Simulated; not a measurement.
Level of theory: DFT PBE, scalar-relativistic, plane waves, PAW. All cells share a 420 eV cutoff and Γ-centred k meshes spaced at most about 0.3 Å⁻¹ (2π included). No spin polarisation in the final relaxations.

These are static total energies at zero pressure.

Compare these two cells of ZnBr2, each relaxed at this level.

A.

```xyz
12
Lattice="7.8177 0.0000 0.0000 0.0000 6.6182 0.0000 -1.2249 0.0000 7.7611" Properties=species:S:1:pos:R:3 pbc="T T T"
Zn    2.7407    1.8021    0.4247
Zn    3.8521    5.1112    7.3364
Zn   -0.0873    6.4468    2.7033
Zn    6.6801    3.1377    5.0577
Br    4.5236    3.3645    1.1660
Br    2.0693    0.0554    6.5951
Br    2.1616    0.8074    2.6027
Br   -0.2368    3.2841    7.3314
Br    6.8296    6.5932    0.4297
Br    4.4312    4.1165    5.1583
Br    6.2174    0.8413    4.3226
Br    0.3754    4.1504    3.4385
```

B.

```xyz
12
Lattice="8.7329 0.0000 0.0000 0.0000 8.7329 0.0000 0.0000 0.0000 6.8826" Properties=species:S:1:pos:R:3 pbc="T T T"
Zn    3.0845    0.0000    5.1619
Zn    5.6484    0.0000    1.7206
Zn    0.0000    3.0845    0.0000
Zn    0.0000    5.6484    3.4413
Br    4.3665    1.1757    3.4413
Br    4.3665    7.5572    0.0000
Br    2.0333    2.0333    6.0223
Br    2.0333    6.6997    4.3016
Br    6.6997    2.0333    0.8603
Br    6.6997    6.6997    2.5810
Br    7.5572    4.3665    5.1619
Br    1.1757    4.3665    1.7206
```

Task: Which would you expect to be lower, and how large is the difference?

Result: A is lower, by 66 meV/atom. A has space group P2_1 (No. 4), 33.5 Å³/atom and a gap of 3.09 eV on its mesh; B has space group P4_122 (No. 91), 43.7 Å³/atom and a gap of 2.69 eV. Counting Br atoms around Zn (those within 1.25 times the shortest such distance or 1.15 times the sum of covalent radii), A and B both have Zn 4. The denser one is the lower, and pressure would at first widen the difference. Both come from invented guesses. The part of the Crystallography Open Database at hand lists ZnBr2 in space groups No. 142, 166; no cell shown has one of them.

Kohn–Sham gaps at this level usually fall short of measured ones. Cells relaxed within their symmetry can be saddle points. The P2_1 cell of ZnBr2 came from shaking the P4_122 one.

Run times: of two of the runs behind this (PBE cell relaxation; inputs of 12 atoms), the shorter took 2.7 min of wall time and the longer 5 min, on one thread of Arm Neoverse V2. Launch command: `dft run input.yaml --threads 1 --pin off --max-ram 2560MiB --backend cpu --events-out ev --progress --plain --runs-dir out`. The hosts were shared with other jobs. The program was a development build.
